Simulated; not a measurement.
The calculation used an electronic-structure code, DFT PBE, scalar-relativistic, plane waves, PAW. All cells share a 420 eV cutoff and Γ-centred k meshes spaced at most about 0.3 Å⁻¹ (about 0.25 or finer for metals, 2π included). Spin is collinear in cells that carry moments; the others ran without spin or lost their moments.

Each guess is relaxed in cell and atoms at zero pressure, on a coarse mesh first where it starts far from rest and then on a converged one. The steps can't lower the symmetry of the start, but it can rise. Energies are static (0 K, no zero-point motion).

Two unrelaxed guesses for WBrCl3:

A.

```
CELL_PARAMETERS angstrom
4.94689 0.00000 0.00000
0.00000 4.94689 0.00000
0.00000 0.00000 4.94689
ATOMIC_POSITIONS crystal
W 0.50000 0.50000 0.50000
Br 0.00000 0.00000 0.00000
Cl 0.50000 0.00000 0.50000
Cl 0.50000 0.50000 0.00000
Cl 0.00000 0.50000 0.50000
```

B.

```
CELL_PARAMETERS angstrom
3.39514 1.96019 2.94356
-3.39514 1.96019 2.94356
0.00000 -3.92038 2.94356
ATOMIC_POSITIONS crystal
W 0.00183 0.00183 0.00183
Br 0.47343 0.47343 0.47343
Cl 0.10317 0.52877 0.52877
Cl 0.52877 0.52877 0.10317
Cl 0.52877 0.10317 0.52877
```

Task: Which guess leads to the lower structure, and by how much?

Result: B ends lower, by 0.50 eV/atom. A: Pm-3m at 24.2 Å³/atom → Pm-3m (cubic perovskite type) at 21.7 Å³/atom; B: R3m at 23.5 Å³/atom → R3m at 52.8 Å³/atom. Counting Br or Cl atoms around W (for each partner element, those within 1.25 times its shortest distance or 1.15 times the sum of covalent radii, where it is the nearest in units of that sum or under 1.3), the end of A has W 6 and the end of B has W 4. End of A. Conventional cell: a = 4.771 Å. W is surrounded by 6 Cl at 2.39 Å; Br is surrounded by 12 Cl at 3.37 Å (long against covalent radii, as for large ions); Cl has 2 W at 2.39 Å, 4 Br at 3.37 Å and 8 Cl at 3.37 Å. End of B. Conventional cell: a = 11.128 Å, c = 7.392 Å. Around W lie 3 Cl at 2.25 Å and 1 Br at 2.40 Å; around Br lies 1 W at 2.40 Å; around Cl lies 1 W at 2.25 Å.

Ends held by symmetry can be saddle points. No dispersion correction is applied, so the spacing and binding between layers, chains or molecules are poorly described (R3m), and this can change margins and order among such cells. Spin–orbit coupling, which can matter for W, is left out. Another magnetic order may lie lower.
